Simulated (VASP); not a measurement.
The system is La2SbO2.

```xyz
5
Lattice="-2.0337 2.0337 6.8525 2.0337 -2.0337 6.8525 2.0337 2.0337 -6.8525" Properties=species:S:1:pos:R:3 pbc="T T T"
La    0.0000    0.0000    4.5835
La    0.0000    0.0000    9.1215
Sb    0.0000    0.0000    0.0000
O     0.0000    2.0337    3.4263
O     2.0337    0.0000    3.4263
```

The cell was built by a generator and needn't be a form met in nature.

* Program: VASP 6.6.1
* Task: relaxation of cell and atoms
* Functional: PBEsol
* Potentials or basis: VASP PAW PBE potentials, release 64 (La, Sb, O)
* Cutoff: 600 eV
* k mesh: 10 × 10 × 10
* Occupations: gaussian, width 0.03 eV
* Spin: no spin polarisation

At the start: pressure -0.2 GPa; volume 22.67 Å³/atom.

**Question.** Where does the relaxation end?

**Answer.** Over 12 steps the energy falls by 9.6 meV/atom and the volume is 22.21 Å³/atom (-2.1 %); space group I4/mmm (No. 139, to 0.05 Å).

The path:
```
step  energy change (eV)  largest force (eV/Å)  pressure (GPa)  volume (Å³)
   1              0.0000                0.6807           -0.17       113.37
   2             -0.0347                0.1141           -1.04       112.97
   3             -0.0381                0.1222           -1.39       112.81
   4             -0.0405                0.0445            1.32       109.14
   5             -0.0477                0.0324            0.03       110.83
   6             -0.0477                0.0309            0.05       110.79
   7             -0.0479                0.0100            0.05       110.89
   8             -0.0480                0.0020            0.04       110.95
   9             -0.0479                0.0325            0.03       111.08
  10             -0.0480                0.0113            0.04       110.99
  11             -0.0480                0.0144           -0.09       111.12
  12             -0.0480                0.0026           -0.01       111.04
```

Final structure:
```xyz
5
Lattice="-2.0021 2.0021 6.9253 2.0021 -2.0021 6.9253 2.0021 2.0021 -6.9253" Properties=species:S:1:pos:R:3 pbc="T T T"
La    0.0000    0.0000    4.6841
La    0.0000    0.0000    9.1665
Sb    0.0000    0.0000    0.0000
O     0.0000    2.0021    3.4627
O     2.0021    0.0000    3.4627
```

Caveat: the PAW data sets were made with another functional, which shifts forces and pressure a little; an odd number of electrons without spin polarisation forces a metal; a magnetic or distorted state may lie lower.

The PBEsol cell relaxation behind this (5 atoms in its input) took 49 min of wall time on one MPI rank of Intel Xeon 6975P-C (Granite Rapids). The command was `mpirun -np 1 vasp_std > vasp.out`. The host was shared with other jobs, which can slow a run.
